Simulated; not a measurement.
A free-standing buckled honeycomb monolayer of PBi, relaxed with r2SCAN, was run under altered settings. All numbers are computed, without spin polarisation but where a row says otherwise.

```xyz
2
Lattice="3.8523 0.0000 0.0000 -1.9261 3.3362 0.0000 0.0000 0.0000 26.5857" Properties=species:S:1:pos:R:3 pbc="T T F"
P     0.0000    2.2241    8.4656
Bi    1.9261    1.1121    9.9272
```
Periodic in the plane only; c spans the vacuum.

The base run's other keys:
```yaml
crystal:
  periodic: [true, true, false]
kpoints:
  mp_grid: { grid: [6, 6, 1] }
hamiltonian:
  xc: hse06
scf:
  occupations: { method: fixed }
  n_extra_bands: 4
```

It takes 18 iterations with 6689 plane waves at 420 eV and 7 k points, and leaves a mean stress of -0.29 N/m. The gap over this mesh is 2.132 eV.

Outcomes, with energy and stress as changes against the base:
```tsv
setting	outcome	ΔF (meV/atom)	Δ mean stress (N/m)	gap on the mesh (eV)	iterations
PBE hybrid, exx coeff 1.5, omega 0.2078 1/Å	refused	–	–	–	–
PBE hybrid, exx coeff 0.2, unscreened	converged	–	+0.1	2.512	17
scf.n_bands: 12	refused	–	–	–	–
```
A dash marks a value that wasn't obtained or can't be compared. Stress is positive in compression.

- PBE hybrid, exx coeff 1.5, omega 0.2078 1/Å. It is rejected at once. Error: invalid value for `hamiltonian.xc.exx.coeff`: must be finite and in (0, 1]; got 1.5
- PBE hybrid, exx coeff 0.2, unscreened. That is 20 % exact exchange, at all ranges, against HSE06's 25 % screened at 0.208 1/Å. The mean stress moves by +0.1 N/m and the gap on the mesh by +0.380 eV (to 2.512). Totals of different functionals aren't comparable.
- scf.n_bands: 12. The input is refused before any iteration. Error: YAML parse error: line 17 column 3: unknown field `n_bands`, expected one of max_iter, algorithm, n_extra_bands, self_checks, convergence, lower_state_search, omitted_lower_state_checks, lower_solution_reach, mixing, occupations, eigensolver, initial_density, exx

Spin-orbit coupling is left out; in compounds of Pb, Bi, Tl or Hg it can lower a gap by up to about 1 eV, split its edges or invert the bands.

The stress of a hybrid is loosely converged in these runs.

The meshes of the hybrids are coarse, so their gaps aren't converged to the digits shown.
